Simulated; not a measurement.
An ordered 4-atom cell of B2SbP on the zincblende lattice (R3m), relaxed with r2SCAN, was run in a PAW code under altered settings. All numbers are computed, without spin polarisation but where a row says otherwise.

```yaml
crystal:
  lattice:
    - [1.73407, 1.00117, 5.68706]
    - [-1.73407, 1.00117, 5.68706]
    - [0.00000, -2.00233, 5.68706]
  atoms:
    - { symbol: P, position: [0.00222, 0.00222, 0.00222] }
    - { symbol: Sb, position: [0.49912, 0.49912, 0.49912] }
    - { symbol: B, position: [0.63317, 0.63317, 0.63317] }
    - { symbol: B, position: [0.11550, 0.11550, 0.11550] }
```

The base run's other keys:
```yaml
kpoints:
  mp_grid: { grid: [4, 4, 4] }
hamiltonian:
  xc: hse06
scf:
  occupations: { method: fixed }
  n_extra_bands: 5
```

It takes 16 iterations with 1141 plane waves at 420 eV and 13 k points, and leaves a mean stress of -1.31 GPa. The gap over this mesh is 1.044 eV. It ran on 4 threads of Arm Neoverse V1, on a shared host.

Outcomes, with energy and stress as changes against the base:

| setting | outcome | ΔF (meV/atom) | Δ mean stress (GPa) | gap on the mesh (eV) | iterations | wall time |
| --- | --- | --- | --- | --- | --- | --- |
| hamiltonian.xc: pbe0 | converged | – | -0.1 | 1.731 | 17 | 12 s |
| PBE hybrid, exx coeff 0.75, omega 0.1 1/Å | converged | – | -5.6 | 3.279 | 25 | 16 s |

A dash marks a value that wasn't obtained or can't be compared. Stress is positive in compression. The base took 13 s.

- hamiltonian.xc: pbe0. The mean stress moves by -0.1 GPa and the gap on the mesh by +0.687 eV (to 1.731). It's another functional on the same cell, so totals aren't comparable.
- PBE hybrid, exx coeff 0.75, omega 0.1 1/Å. That is 75 % exact exchange, screened with ω = 0.1 1/Å, against HSE06's 25 % screened at 0.208 1/Å. The mean stress moves by -5.6 GPa and the gap on the mesh by +2.236 eV (to 3.279). Totals of different functionals aren't comparable. The program warns that on this mesh the truncation of the exchange isn't bounded, so part of the change can be an error of the mesh.

Spin-orbit coupling is left out, which matters wherever the heavy atoms make up the band edges.

The stress of a hybrid is loosely converged in these runs.

The meshes of the hybrids are coarse, so their gaps aren't converged to the digits shown.
